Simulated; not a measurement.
Calculated quadrupolar parameters for BaTiO₃ at a changed volume

The cell is an entry of the Crystallography Open Database (COD), relaxed with PBE at fixed cell and then changed (volume scaled by 1.04, ions relaxed).

```
Ba Ti O
1.0
     4.05243    0.00000    0.00000
     0.00000    4.05243    0.00000
     0.00000    0.00000    4.07087
Ba Ti O
1 1 3
Direct
  0.00000 0.00000 0.99330
  0.50000 0.50000 0.47730
  0.50000 0.50000 0.02870
  0.50000 0.00000 0.51435
  0.00000 0.50000 0.51435
```

Sites (sets of like atoms) are named by element and the number of their first atom in this list.

Computed with an electronic-structure code: DFT, PBE, plane waves and PAW, scalar-relativistic, 420 eV cutoff, Γ-centred 8×8×8 k-points, Fermi–Dirac smearing 0.02 eV.

Conventions: |V_zz| ≥ |V_yy| ≥ |V_xx|, η = (V_xx − V_yy)/V_zz, C_Q = eQV_zz/h.

Ba-137: I = 3/2, Q = 236.0 mb; 47Ti: I = 5/2, Q = 302.0 mb; O-17: I = 5/2, Q = -25.58 mb. Nuclear quadrupole moments: year-2017 set (Pyykkö).

(1) Give the quadrupolar parameters of the distinct sites.

## Answers

(1) 

```
site  atoms (order as listed)                                           first shell  V_xx, V_yy, V_zz (10²¹ V/m²)     η  C_Q (MHz)
  Ba                        1                                   12 O at 2.81–2.93 Å             0.57, 0.57, -1.13  0.00      -6.47
  Ti                        2                                    6 O at 1.83–2.24 Å             0.21, 0.21, -0.42  0.00      -3.09
  O3                        3  2 Ti at 1.83–2.24 Å, angle 180°; also 4 Ba at 2.87 Å            -0.66, -0.66, 1.31  0.00     -0.812
  O4                     4, 5  2 Ti at 2.03 Å, angle 171°; also 4 Ba at 2.81–2.93 Å            -1.48, -1.73, 3.21  0.08      -1.98
```

An axis of threefold or higher order runs through Ba, Ti and O3, so V_zz lies along it and η is zero. At O4 V_zz points along the line of its two bonds (within 1°).

Without spin–orbit coupling (the program notes it for Ba) the gradients can shift by some per cent, and by up to a factor of two, as the program warns.

The relaxation (5 steps) took 46 s of wall time (45 s of CPU time) and 0.49 GiB at its peak, on 1 thread of Intel Xeon Platinum 8488C (Sapphire Rapids) (x86_64; 16 cores open to the job, memory cap 3.0 GiB, no GPU), a shared host with a load of 0.5 a core.
